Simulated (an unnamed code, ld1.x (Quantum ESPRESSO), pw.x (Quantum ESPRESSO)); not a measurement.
**rhodium (Rh): does the TM potential hold in the solid?**

ld1.x (Quantum ESPRESSO) 7.5 input, shortened:

```
&input
   title='Rh', zed=45., rel=1, dft='PW', iswitch=3,
   config='[Kr] 4d8 5s0.5 5p0'
 /
 &inputp
   pseudotype=2, tm=.true., lloc=0,
   nlcc=.false.
 /
3
5P  2  1   0.00   0.00  2.88  2.88  0.0
4D  3  2   8.00   0.00  2.06  2.06  0.0
5S  1  0   0.50   0.00  2.88  2.88  0.0
 &test
   configts(1)='4d8 5s0.5 5p0'
 /
```

Atomic tests: cutoffs needed: 50 Ry and 55 Ry (the cutoffs (Ry, on a coarse ladder) from which the occupation-weighted sum of valence levels, in a spherical-Bessel basis at the reference potential, stays within 10 and 1 mRy of its value at 400 Ry); ghost test: no extra level below or beside the all-electron valence levels (p, d, s, f tested) (spherical-Bessel basis up to 400 Ry, 20 bohr box); largest excitation error: -476 meV (all-electron minus pseudo) for 4d6 5s0 5p0, out of 7 test configurations.

Crystal test: diamond Rh in pw.x 7.5, no spin, 9³ k-points, Fermi–Dirac smearing 0.01 Ry, cutoffs 70/280 Ry. The reference is all-electron LAPW (unnamed code) with the same functional, mesh and smearing; V0 and B0 come from Birch–Murnaghan fits to the pressures at five volumes. Errors are pseudo minus all-electron; Δ is the rms difference of the E(V) curves that follow from these fits, minima aligned, over ±6 % about the mean V0. Mesh and smearing are coarse, so the numbers serve the comparison and aren't converged zero-temperature values; the lattice is a test structure that the element need not adopt.

All-electron: a0 = 5.395 Å (V0 = 19.63 Å³/atom), B0 = 160.3 GPa.

**Question.** How far does the potential miss the all-electron equation of state?

**Answer.** mean pressure error (GPa): +3.53; a0 (Å): 5.434; a0 error (%): +0.72; B0 error (%): -3.3; Δ (meV/atom): 14.7. The largest radius (2.88 bohr) exceeds half the bond length (2.21 bohr), so the spheres overlap, which is one possible source of error among others. This is a poor potential for the solid.

| V (Å³/atom) | P all-electron (GPa) | P pseudo (GPa) |
| --- | --- | --- |
| 18.664 | 9.18 | 13.36 |
| 19.155 | 4.17 | 7.99 |
| 19.646 | -0.14 | 3.36 |
| 20.137 | -3.84 | -0.63 |
| 20.628 | -7.02 | -4.07 |

**Question.** At the middle volume, how do free energy and pressure move when the wave cutoff is lowered (ecutrho kept at four times it)?

**Answer.**

| cutoff (Ry) | shift of F (meV/atom) | shift of P (GPa) |
| --- | --- | --- |
| 32 | +4013.8 | -154.28 |
| 42 | +304.3 | -20.47 |
| 56 | +3.8 | +0.11 |

The run at the middle volume (35 k-points, 9 iterations) took about 16 s on one core of a shared host (Neoverse-V2, 96 threads, 742 GiB, load 55).
